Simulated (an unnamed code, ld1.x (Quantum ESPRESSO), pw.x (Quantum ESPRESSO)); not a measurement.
**From atom to crystal: PAW potential for W**

```json
{"Element": "tungsten (W)", "Generator": "ld1.x (Quantum ESPRESSO) 7.5", "Type": "PAW", "Functional": "PBE", "Relativity": "scalar-relativistic", "Frozen core": "[Kr] 4d10 4f14 5s2", "Valence charge": "12", "Reference configuration": "5p6 5d4 6s2 6p0", "Partial waves": "6s (bound): rcut 2.22, rcutus 2.54 bohr; 6s channel at 3 Ry: rcut 2.22, rcutus 2.54 bohr; 5p (bound): rcut 1.82, rcutus 2.44 bohr; 6p (bound, empty): rcut 1.82, rcutus 2.44 bohr; 5d (bound): rcut 2.64, rcutus 2.96 bohr; 5d channel at 0.5 Ry: rcut 2.64, rcutus 2.96 bohr", "Local potential": "all-electron potential smoothed inside 2.44 bohr (lloc = -1)", "Core correction": "none", "Augmentation charge": "BESSEL, radius 1.66 bohr"}
```

Crystal test: sc W in pw.x 7.5, no spin, 12³ k-points, Fermi–Dirac smearing 0.01 Ry, cutoffs 40/320 Ry. The reference is all-electron LAPW (unnamed code) with the same functional, mesh and smearing; V0 and B0 come from Birch–Murnaghan fits to the pressures at five volumes. Errors are pseudo minus all-electron; Δ is the rms difference of the E(V) curves that follow from these fits, minima aligned, over ±6 % about the mean V0. Mesh and smearing are coarse, so the numbers serve the comparison and aren't converged zero-temperature values; the lattice is a test structure that the element need not adopt.

| V (Å³/atom) | P all-electron (GPa) | P pseudo (GPa) |
| --- | --- | --- |
| 17.612 | 9.79 | 8.31 |
| 18.076 | 3.46 | 1.59 |
| 18.539 | -2.09 | -4.19 |
| 19.002 | -6.95 | -9.26 |
| 19.466 | -11.21 | -13.63 |

All-electron: a0 = 2.638 Å (V0 = 18.36 Å³/atom), B0 = 216.4 GPa.

Pseudopotential: mean pressure error (GPa): -2.04; a0 (Å): 2.630; a0 error (%): -0.29; B0 error (%): +9.0; Δ (meV/atom): 7.7. The largest radius (2.96 bohr) exceeds half the bond length (2.50 bohr), so the spheres overlap, which is one possible source of error among others. Atomic configuration tests: 2 of 7 tests not solved or not reliable.

Question: At the middle volume, how do free energy and pressure move when the wave cutoff is lowered (ecutrho held at 320 Ry)?

Answer:

```json
{"cutoff (Ry)": "18", "shift of F (meV/atom)": "+651.0", "shift of P (GPa)": "-20.92"}
{"cutoff (Ry)": "24", "shift of F (meV/atom)": "+96.5", "shift of P (GPa)": "+0.59"}
{"cutoff (Ry)": "32", "shift of F (meV/atom)": "+25.7", "shift of P (GPa)": "-0.86"}
```

The run at the middle volume (84 k-points, 10 iterations) took about 16 s on one core of a shared host (Neoverse-V1, 64 threads, 495 GiB, load 19).
